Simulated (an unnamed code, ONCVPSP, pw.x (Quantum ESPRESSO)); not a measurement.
# From atom to crystal: ONCV potential for Sn (Z = 50)

tin, optimised norm-conserving Vanderbilt (ONCV), made with ONCVPSP 4.0.1.1 (patched build) (PBE, scalar-relativistic). Core [Kr] 4d10, reference 5s2 5p2. Waves: 5s: rc 2.20 bohr, ncon 4, nbas 8, qcut 3.3 1/bohr, 2 projectors, debl 2.9 Ha; 5p: rc 2.75 bohr, ncon 4, nbas 7, qcut 3.4 1/bohr, 2 projectors, debl 3 Ha. Local part: polynomial inside 2.00 bohr (lpopt 5, dvloc0 0 Ha). Core correction: Teter function, fcfact 2.25, rcfact 1.45.

Atomic tests: cutoffs needed: 5.9 Ha and 29 Ha (the cutoffs (Ha) at which the residual kinetic energy of the hardest occupied pseudo-wave falls to 1 and 0.1 mHa per electron) The cutoffs count occupied waves only; projector 2 of the s channel, the hardest unoccupied one, needs 24 Ha at the loose tolerance.; ghost test: no bound ghost flagged; GHOST(+) flagged for s at 83.0 eV, p at 130.0 eV; largest excitation error: -348 meV (all-electron minus pseudo) for 5s1 5p0, out of 4 test configurations.

Crystal test: bcc Sn in pw.x 7.5, no spin, 12³ k-points, Fermi–Dirac smearing 0.01 Ry, cutoffs 70/280 Ry. The reference is all-electron LAPW (unnamed code) with the same functional, mesh and smearing; V0 and B0 come from Birch–Murnaghan fits to the pressures at five volumes. Errors are pseudo minus all-electron; Δ is the rms difference of the E(V) curves that follow from these fits, minima aligned, over ±6 % about the mean V0. Mesh and smearing are coarse, so the numbers serve the comparison and aren't converged zero-temperature values; the lattice is a test structure that the element need not adopt.

```tsv
V (Å³/atom)	P all-electron (GPa)	P pseudo (GPa)
26.399	2.38	-19.06
27.093	0.96	-18.64
27.788	-0.26	-18.23
28.483	-1.32	-17.82
29.177	-2.23	-17.41
```

All-electron: a0 = 3.809 Å (V0 = 27.63 Å³/atom), B0 = 46.7 GPa.

Pseudopotential: mean pressure error (GPa): -18.14. The pressure does not cross zero within the volumes sampled, so no fit is given. This is a poor potential for the solid. The pseudo pressure rises with volume over the whole range, a mechanical instability.

At the middle volume, how do free energy and pressure move when the wave cutoff is lowered (ecutrho kept at four times it)?

| cutoff (Ry) | shift of F (meV/atom) | shift of P (GPa) |
| --- | --- | --- |
| 32 | +13.9 | -0.06 |
| 42 | +7.0 | +0.01 |
| 56 | +5.2 | -0.03 |

The run at the middle volume (72 k-points, 6 iterations) took about 5.6 s on one core of a shared host (AMD EPYC 9R45 96-Core Processor, 96 threads, 376 GiB, load 24).
